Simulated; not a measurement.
The calculation used DFT PBE, scalar-relativistic, plane waves, PAW. Settings: cutoff 420 eV, Γ-centred meshes spaced at most about 0.3 Å⁻¹ (2π included), Gaussian smearing. No spin polarisation in the final relaxations.

These are static total energies at zero pressure. All come from trial cells, and lower structures may exist.

Question: Order these relaxed structures of Be5ZnSe6 by energy, lowest first, with the energy over the lowest of them.
A.

```
Be Zn Se
1.0
     3.72367    0.00000    0.00000
    -1.86183    3.22479    0.00000
     0.00000    0.00000   18.33088
Be Zn Se
5 1 6
Direct
  0.00000 0.00000 0.00446
  0.33333 0.66667 0.84262
  0.00000 0.00000 0.49079
  0.33333 0.66667 0.32860
  0.66667 0.33333 0.16654
  0.66667 0.33333 0.66420
  0.00000 0.00000 0.88222
  0.33333 0.66667 0.72103
  0.66667 0.33333 0.53029
  0.00000 0.00000 0.36850
  0.33333 0.66667 0.20641
  0.66667 0.33333 0.04434
```

B.

```
Be Zn Se
1.0
     6.43503    0.00000    0.00000
    -3.21752    5.57290    0.00000
     0.00000    0.00000    6.11843
Be Zn Se
5 1 6
Cartesian
  4.2473 0.0000 0.0332
  1.0939 1.8946 0.0332
  -2.1237 3.6783 0.0332
  3.2175 1.8576 3.0874
  0.0000 3.7153 3.0874
  0.0000 0.0000 3.1059
  4.1301 0.0000 2.2818
  1.1525 1.9961 2.2818
  -2.0651 3.5768 2.2818
  0.0000 0.0000 5.5562
  3.2175 1.8576 5.3534
  0.0000 3.7153 5.3534
```

Answer: B (0 meV/atom), A (11 meV/atom). Forms: B Be and Zn ordered on wurtzite sites, P31m; A Be and Zn ordered on zinc blende sites, P3m1. Counting Se atoms around Be and Zn (those within 1.25 times the shortest such distance or 1.15 times the sum of covalent radii): B has Be 4, Zn 4; A has Be 4, Zn 4.

Cells relaxed within their symmetry can be saddle points. Some structure types and database cells were kept out of the candidates from the start, so a known form may be missing.

Run times: of two of the runs behind this (PBE cell relaxation; inputs of 12 atoms), the shorter took 2 min of wall time and the longer 3 min, on one thread of Arm Neoverse V2. Launch command: `dft run input.yaml --threads 1 --pin off --max-ram 2560MiB --backend cpu --events-out ev --progress --plain --runs-dir out`. The hosts were shared with other jobs. The program was a development build.
